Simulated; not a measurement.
A simulated pattern of a form of CrCl4. Kinematic powder pattern with Cu Kα radiation (1.5418 Å), neutral-atom form factors and the Lorentz–polarisation factor, no thermal motion; peaks from 8° to 90° over 1 % of the strongest.

```csv
2θ (°),d (Å),I (%)
14.68,6.034,100
20.82,4.267,40
25.57,3.484,70
29.61,3.017,7.8
33.20,2.699,1.9
36.47,2.463,29
42.37,2.133,28
45.08,2.011,19
50.14,1.819,12
54.86,1.673,22
57.12,1.613,16
61.47,1.508,2.0
63.58,1.464,3.9
65.65,1.422,16
67.68,1.384,4.8
71.67,1.317,6.0
77.50,1.232,3.4
79.41,1.207,3.2
81.30,1.183,7.7
83.19,1.161,1.4
86.95,1.121,6.2
```

The cell is a computed one, relaxed with DFT PBE, scalar-relativistic, plane waves, PAW, from a structure search; it needn't be the ground state.

**Question.** Give the space group, the cell and the sites.

**Answer.** Space group P-43m (No. 215), cubic, a = 6.034 Å. Around Cr lie 4 Cl at 2.11 Å; around Cl lies 1 Cr at 2.11 Å.

```cif
data_structure
_symmetry_space_group_name_H-M 'P-43m'
_symmetry_Int_Tables_number 215
_cell_length_a 6.0341
_cell_length_b 6.0341
_cell_length_c 6.0341
_cell_angle_alpha 90.000
_cell_angle_beta 90.000
_cell_angle_gamma 90.000
_cell_volume 219.70
loop_
_atom_site_label
_atom_site_type_symbol
_atom_site_symmetry_multiplicity
_atom_site_Wyckoff_symbol
_atom_site_fract_x
_atom_site_fract_y
_atom_site_fract_z
_atom_site_occupancy
Cr1 Cr 1 a 0.00000 0.00000 0.00000 1
Cl1 Cl 4 e 0.20220 0.20220 0.20220 1
```

This is the computed cell; others can give like lines.

Weakly bound directions are ill-defined at this level, which has no dispersion term. No Hubbard U is applied to the 3d shell of Cr.

Time and hardware: one of the runs behind this, the PBE cell relaxation (5 atoms in its input), took 67 s on one thread of Arm Neoverse V2, with a peak memory of 0.52 GiB. The command was `dft run input.yaml --threads 1 --pin off --max-ram 2560MiB --backend cpu --events-out ev --progress --plain --runs-dir out`. The host was shared with other jobs. The program was a development build.
